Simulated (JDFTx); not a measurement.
Crystal: CuO.

```
CELL_PARAMETERS angstrom
2.55255 0.00000 0.00000
0.00000 2.55255 0.00000
0.00000 0.00000 2.55255
ATOMIC_POSITIONS crystal
Cu 0.00000 0.00000 0.00000
O 0.50000 0.50000 0.50000
```

Measurements of this composition are mostly on another form, of space group No. 15.

- Program: JDFTx 1.7.0 (patched build)
- Task: relaxation of cell and atoms
- Functional: r2SCAN
- Potentials or basis: SG15-PBE-1.2 with smoothed tails
- Cutoff: 1361 eV
- Density cutoff: 10885 eV
- k mesh: 5 × 5 × 5
- Occupations: fermi-dirac, width 0.05 eV
- Spin: no spin polarisation

At the start: pressure 12.4 GPa; volume 8.32 Å³/atom.

Where does the relaxation end?

Over 6 steps the energy falls by 17.3 meV/atom and the volume is 8.79 Å³/atom (+5.7 %); space group Pm-3m (No. 221, to 0.05 Å).

Step by step:
| step | energy change (eV) | largest force (eV/Å) | pressure (GPa) | volume (Å³) |
| --- | --- | --- | --- | --- |
| 1 | 0.0000 | 0.0000 | 12.40 | 16.63 |
| 2 | -0.0074 | 0.0000 | 10.88 | 16.73 |
| 3 | -0.0343 | 0.0000 | 1.10 | 17.48 |
| 4 | -0.0347 | 0.0000 | 0.18 | 17.56 |
| 5 | -0.0347 | 0.0000 | -0.01 | 17.58 |
| 6 | -0.0347 | 0.0000 | 0.00 | 17.58 |

Final structure:
```
CELL_PARAMETERS angstrom
2.60006 0.00000 0.00000
0.00000 2.60006 0.00000
0.00000 0.00000 2.60006
ATOMIC_POSITIONS crystal
Cu 0.00000 0.00000 0.00000
O 0.50000 0.50000 0.50000
```

Caveat: the k mesh is coarse (spacing up to 0.49 Å⁻¹), so the values aren't converged; meta-GGA forces are noisy on this grid; the potentials were made for another functional, which shifts forces and pressure; an odd number of electrons without spin polarisation forces a metal; a magnetic or distorted state may lie lower; the run has no spin polarisation.

The r2SCAN cell relaxation behind this (2 atoms in its input) took 67 s of wall time on one thread of Intel Xeon 6975P-C (Granite Rapids). Launch command: `jdftx -c 1 -i CuO.in -o CuO.out`. The host was shared with other jobs.
